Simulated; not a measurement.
A plane-wave DFT run (scalar-relativistic PAW potentials unless the input names others): input and command.

```yaml
crystal:
  lattice:
    - [-0.021137, -5.994502, -0.005844]
    - [5.957962, 0.025376, 2.970521]
    - [-2.972108, -0.00492, 5.927442]
  atoms:
    - { symbol: Al, position: [0.2547586189, 0.3029726839, 0.0996636567] }
    - { symbol: Al, position: [0.2448632277, 0.6973813301, 0.9045630427] }
    - { symbol: Al, position: [0.7442473927, 0.3012244707, 0.1043373394] }
    - { symbol: Al, position: [0.7556448905, 0.4949010636, 0.4959699778] }
    - { symbol: Al, position: [0.7535916376, 0.9011651717, 0.2943910703] }
    - { symbol: Ti, position: [0.2412398458, 0.4899235202, 0.5045034228] }
    - { symbol: Ti, position: [0.7582684517, 0.6984316667, 0.9066189193] }
    - { symbol: Ti, position: [0.2455328453, 0.9042813403, 0.2808350014] }
    - { symbol: Ti, position: [0.243508327, 0.0971388945, 0.7149879587] }
    - { symbol: Ti, position: [0.7552345058, 0.1175481347, 0.6941831248] }
    - { symbol: Ni, position: [0.5162536061, 0.9931001459, 0.9966900659] }
    - { symbol: Ni, position: [0.4853745015, 0.2033496193, 0.4096122062] }
    - { symbol: Ni, position: [0.5001334995, 0.3965317425, 0.794438509] }
    - { symbol: Ni, position: [0.982801946, 0.0078589192, 0.9934769243] }
    - { symbol: Ni, position: [0.0134817091, 0.1873418672, 0.4004036723] }
    - { symbol: Ni, position: [0.9995880363, 0.4017219356, 0.8108959059] }
    - { symbol: Ni, position: [0.4961867265, 0.6041223321, 0.201102791] }
    - { symbol: Ni, position: [0.0052130066, 0.5961549491, 0.2055338947] }
    - { symbol: Ni, position: [0.0022749812, 0.8039413692, 0.5846480303] }
    - { symbol: Pt, position: [0.4992454272, 0.8032732, 0.5972210594] }
basis:
  ecutwfc: 420
kpoints:
  mp_grid: { grid: [6, 5, 5], kspacing: 0.3 }
hamiltonian:
  xc: pbe
scf:
  occupations: { method: gaussian, width: 0.1 }
  max_iter: 80
output:
  forces: true
  eigenvalues: true
  stress: true
```

```bash
dft run input.yaml --threads 4 --pin off --max-ram 9216MiB --backend cpu --events-out ev --progress --plain --runs-dir out
```

Task: What is wrong with this input?

Result: The program refuses it, because of a mesh typed together with a spacing (kpoints.mp_grid.kspacing: not typed → 0.3). Without that key it is accepted.

Abridged log:
```
Error: invalid value for `kpoints.mp_grid.kspacing`: mutually exclusive with `grid` — set one or the other
```